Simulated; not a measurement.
Cd₃HgS₄ (P-43m) at 3 levels of theory

One geometry, relaxed with PBE; plane waves with PAW potentials, scalar-relativistic. No spin polarisation. Gaps are the least over mesh and band path; pressure is positive in compression.

```cif
data_structure
_symmetry_space_group_name_H-M 'P 1'
_symmetry_Int_Tables_number 1
_cell_length_a 5.9422
_cell_length_b 5.9422
_cell_length_c 5.9422
_cell_angle_alpha 90.000
_cell_angle_beta 90.000
_cell_angle_gamma 90.000
_cell_volume 209.82
loop_
_atom_site_label
_atom_site_type_symbol
_atom_site_fract_x
_atom_site_fract_y
_atom_site_fract_z
_atom_site_occupancy
Cd1 Cd 0.00000 0.00000 0.50000 1
Cd2 Cd 0.00000 0.50000 0.00000 1
Cd3 Cd 0.50000 0.00000 0.00000 1
Hg1 Hg 0.50000 0.50000 0.50000 1
S1 S 0.75189 0.75189 0.75189 1
S2 S 0.75189 0.24811 0.24811 1
S3 S 0.24811 0.75189 0.24811 1
S4 S 0.24811 0.24811 0.75189 1
```

```
 level  cutoff (eV)  k mesh  gap (eV)  pressure (GPa)
   PBE          420   6×6×6      0.62             0.0
r2SCAN          500   6×6×6      1.00            -1.5
   LDA          420   6×6×6      0.36            -4.9
```

Spin-orbit coupling matters for the bands of heavy elements and is left out.

The structure comes from a generated guess; another structure or a mixture of phases may lie lower.

Wall-clock times with 8 atoms in the input, where recorded: PBE cell relaxation, 71 s; LDA single point, 3.8 min; PBE single point, 4 min; r2SCAN single point, 5.4 min. They ran on one thread of Intel Xeon Platinum 8259CL (Skylake/Cascade Lake). Each time covers all that its run computed. The hosts were shared, so the times are rough. The program was a development build.
